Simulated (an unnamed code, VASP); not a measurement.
# Two plane-wave programs on ZrS2

```
Zr S
1.0
     3.54143    0.00000    0.00000
    -1.77072    3.06697    0.00000
     0.00000    0.00000   23.80280
Zr S
2 4
Direct
  0.00000 0.00000 0.25525
  0.16667 0.33333 0.53637
  0.33333 0.66667 0.32145
  0.33333 0.66667 0.18905
  0.50000 0.00000 0.60257
  0.50000 0.00000 0.47017
```

Alike in both runs: task single point; functional PBE; dispersion D3(BJ); k mesh 9 × 9 × 1; occupations gaussian, width 0.05 eV; no spin polarisation.

|  | VASP | unnamed code |
| --- | --- | --- |
| version | VASP 6.6.1 | unnamed code |
| potentials or method | VASP PAW PBE potentials, release 64 (Zr_sv, S) | scalar-relativistic, plane waves, PAW |
| plane-wave cutoff (eV) | 520 | 420 |
| valence electrons in the cell | 48 | 48 |

The unnamed code gave:

- gap on the k mesh at the Fermi level (eV): 0.79
- least direct gap on the mesh (eV): 1.07
- rms of the force components (eV/Å): 0.022

Task: Which values does VASP return?

Result: gap on the k mesh at the Fermi level (eV): 0.80; least direct gap on the mesh (eV): 1.08; rms of the force components (eV/Å): 0.022.

Time and hardware:

- unnamed code: 17 s of wall time on 1 thread of an Intel Xeon Platinum 8488C (Sapphire Rapids), started by `dft run input.yaml --threads 1 --pin off --max-ram 3072MiB --backend cpu --events-out ev --progress --plain --runs-dir out`.

Each time is that of a single run on a shared host, so it is rough. A run may also have computed things that aren't shown. The unnamed code was a development build.
